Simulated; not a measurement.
# InF3: stable or not

It was reached by relaxing an invented guess, and it needn't be the stable form of this composition.

Level of theory: DFT PBE, scalar-relativistic, plane waves, PAW. Cutoff 420 eV, Γ-centred 6×6×4 mesh (8-atom cell), Gaussian smearing of 0.02 eV, no spin polarisation.

```cif
data_structure
_symmetry_space_group_name_H-M 'P6_3/mmc'
_symmetry_Int_Tables_number 194
_cell_length_a 5.6268
_cell_length_b 5.6268
_cell_length_c 5.3553
_cell_angle_alpha 90.000
_cell_angle_beta 90.000
_cell_angle_gamma 120.000
_cell_volume 146.84
loop_
_atom_site_label
_atom_site_type_symbol
_atom_site_symmetry_multiplicity
_atom_site_Wyckoff_symbol
_atom_site_fract_x
_atom_site_fract_y
_atom_site_fract_z
_atom_site_occupancy
In1 In 2 d 0.66667 0.33333 0.25000 1
F1 F 6 g 0.50000 0.00000 0.00000 1
```

Formation energies are uncorrected and refer to the elements' standard structures at the same level (F₂ as a molecule).

Q: These tests were run: energy against the elements; phonons on a 2×2×1 q mesh. What do they show?

A:

| test | result |
| --- | --- |
| energy against the elements | −2.377 eV/atom |
| phonons on a 2×2×1 q mesh | imaginary modes down to 117i cm⁻¹ |

It fails one test: phonons on a 2×2×1 q mesh. So it isn't even a local minimum.

The run for the phonons used a 6×6×4 k mesh.

Wall times, where recorded: PBE single point (8 atoms), 2.6 s; PBE cell relaxation (2 runs, 8 atoms), 6.7 to 12 s each; PBE phonon run, 4.7 min. They ran on one thread of AMD EPYC 9R45 (Zen 5). Each time covers all that its run computed. The hosts were shared with other jobs. The program was a development build.
